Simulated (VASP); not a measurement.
Set up this calculation in VASP 6.6.1, as the native input.

```yaml
Task: density of states
Functional: PBEsol
Potentials_or_basis: VASP PAW PBE potentials, release 64 (Cr_pv, N)
Cutoff: 520 eV
k_mesh: 10 × 10 × 10
Occupations: gaussian, width 0.02 eV
Spin: collinear spin, ferromagnetic start
Starting_moments: "[3.0, 0.0] μB"
k_mesh_for_the_DOS: 15 × 15 × 15
Occupations_for_the_DOS: tetrahedron
Further_INCAR_settings: ALGO = Fast; EDIFF = 1e-06
```

Crystal: CrN.

```
CELL_PARAMETERS angstrom
2.60648 0.00000 0.00000
0.00000 2.60648 0.00000
0.00000 0.00000 2.60648
ATOMIC_POSITIONS crystal
Cr 0.00000 0.00000 0.00000
N 0.50000 0.50000 0.50000
```

The cell comes from a database or a generator and needn't be the stable form of this composition.

One way to write it, as run:

POSCAR

```
CrN
1.0
    2.6064777300      0.0000000000      0.0000000000
    0.0000000000      2.6064777300      0.0000000000
    0.0000000000      0.0000000000      2.6064777300
Cr N
1 1
Direct
    0.0000000000      0.0000000000      0.0000000000
    0.5000000000      0.5000000000      0.5000000000
```

INCAR.step1

```
  ALGO = Fast
  EDIFF = 1E-6
  ENCUT = 520
  GGA = PS
  ISIF = 2
  ISMEAR = 0
  ISPIN = 2
  LASPH = T
  LCHARG = T
  LMAXMIX = 4
  LREAL = F
  LWAVE = F
  MAGMOM = 3 0
  NELM = 120
  PREC = Accurate
  SIGMA = 0.02
```

KPOINTS.step1

```
k-points
0
Gamma
  10 10 10
```

INCAR.step2

```
  ALGO = Fast
  EDIFF = 1E-6
  ENCUT = 520
  GGA = PS
  ICHARG = 11
  ISIF = 2
  ISMEAR = -5
  ISPIN = 2
  LASPH = T
  LCHARG = F
  LMAXMIX = 4
  LORBIT = 11
  LREAL = F
  LWAVE = F
  MAGMOM = 3 0
  NEDOS = 2001
  NELM = 120
  PREC = Accurate
  SIGMA = 0.02
```

KPOINTS.step2

```
k-points
0
Gamma
  15 15 15
```

Potentials or basis: VASP PAW PBE potentials, release 64 (Cr_pv, N).

The run is started by

```sh
$ cat potpaw_PBE.64/Cr_pv/POTCAR potpaw_PBE.64/N/POTCAR > POTCAR
$ cp INCAR.step1 INCAR
$ cp KPOINTS.step1 KPOINTS
$ mpirun -np 1 vasp_std > vasp.out
$ cp INCAR.step2 INCAR
$ cp KPOINTS.step2 KPOINTS
$ mpirun -np 1 vasp_std > vasp.out
```

It gave:

- Net moment: 1.07 μB per cell
- Site moments: Cr +1.24; N -0.17 μB
- Valence electrons inside the program's atomic spheres: Cr 10.77; N 3.56

Caveat: the cell as given lies far from equilibrium; a cell with one magnetic atom can't hold antiferromagnetic order, which such compounds often take.

Run time: 96 s on 1 thread of AMD EPYC 7571, on a shared host, peak memory 0.13 GiB.
